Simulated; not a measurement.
An ordered 8-atom cell of In₂SbN on the wurtzite lattice (P3m1), relaxed with r2SCAN. It is trigonal, P3m1 (No. 156); conventional cell a = 4.003 Å, c = 13.866 Å, 24.05 Å³ an atom. N has 4 In at 2.16–2.34 Å; Sb has 4 In at 2.75–2.79 Å; N has 4 In at 2.14–2.36 Å; Sb has 4 In at 2.74–2.97 Å; In has 4 N at 2.16–2.36 Å; In has 4 Sb at 2.74–2.79 Å; In has 1 N at 2.14 Å and 3 Sb at 2.75 Å; In has 3 N at 2.34 Å and 1 Sb at 2.97 Å.

```cif
data_structure
_symmetry_space_group_name_H-M 'P3m1'
_symmetry_Int_Tables_number 156
_cell_length_a 4.0030
_cell_length_b 4.0030
_cell_length_c 13.8660
_cell_angle_alpha 90.000
_cell_angle_beta 90.000
_cell_angle_gamma 120.000
_cell_volume 192.42
loop_
_atom_site_label
_atom_site_type_symbol
_atom_site_symmetry_multiplicity
_atom_site_Wyckoff_symbol
_atom_site_fract_x
_atom_site_fract_y
_atom_site_fract_z
_atom_site_occupancy
N1 N 1 c 0.66667 0.33333 0.97153 1
Sb1 Sb 1 c 0.66667 0.33333 0.52051 1
N2 N 1 b 0.33333 0.66667 0.78188 1
Sb2 Sb 1 b 0.33333 0.66667 0.21399 1
In1 In 1 c 0.66667 0.33333 0.81540 1
In2 In 1 c 0.66667 0.33333 0.31965 1
In3 In 1 b 0.33333 0.66667 0.62734 1
In4 In 1 b 0.33333 0.66667 0.99970 1
```

The questions ask for values computed with a plane-wave code on this geometry. The calculation is non-magnetic, and the structure need not be a phase that has been made.

Given (12×12×2 mesh): With r2SCAN the bands overlap by 0.59 eV (counted from 1, band 46 peaks at A and band 47 bottoms out at k = (0.083, 1/6, 0)): no gap.

Q: Estimate the gap with PBE on 12×12×2.

A: With PBE the bands overlap by 0.63 eV (counted from 1, band 46 peaks at A and band 47 bottoms out at k = (0.083, 1/6, 0)): no gap.

Q: How does the gap change from r2SCAN to PBE+SOC (12×12×2)?

A: PBE+SOC gives no gap: the lowest nominally empty band dips 0.77 eV below the top of the last filled one (its bottom at k = (0.083, 1/6, 0), the top at Γ), so the cell is a metal or semimetal at this level. Spin-orbit coupling itself accounts for -0.144 eV.

Q: What do these levels agree on?

A: No level opens a gap, but no hybrid is among them, and semilocal functionals can close a real gap.

Only the levels marked +SOC include spin-orbit coupling.

Where an edge lies off the special points, it is a point of the mesh or the k point where a search put PBE's edge or least direct gap, reused for the other functionals, whose own edges may lie a little apart; PBE's own value is read along its path and can be a few hundredths of an eV high.

Coordinates of k points refer to the reciprocal vectors of the primitive cell of the runs.

Cost: 5 timed runs behind this (inputs of 8 atoms) took 23 s to 2.2 min of wall time each (median 63 s), on 4 threads of Arm Neoverse V1. Among them: PBE band structure, 23 s; r2SCAN single point, 29 s; r2SCAN relaxation, 63 s; PBE relaxation, 1.9 min. Launch command: `dft run input.yaml --threads 4 --pin off --max-ram 6451MiB --backend cpu --events-out ev --progress --plain --runs-dir out`. The times give a sense of scale, and aren't a controlled comparison. The hosts were shared, and the program was a development build.
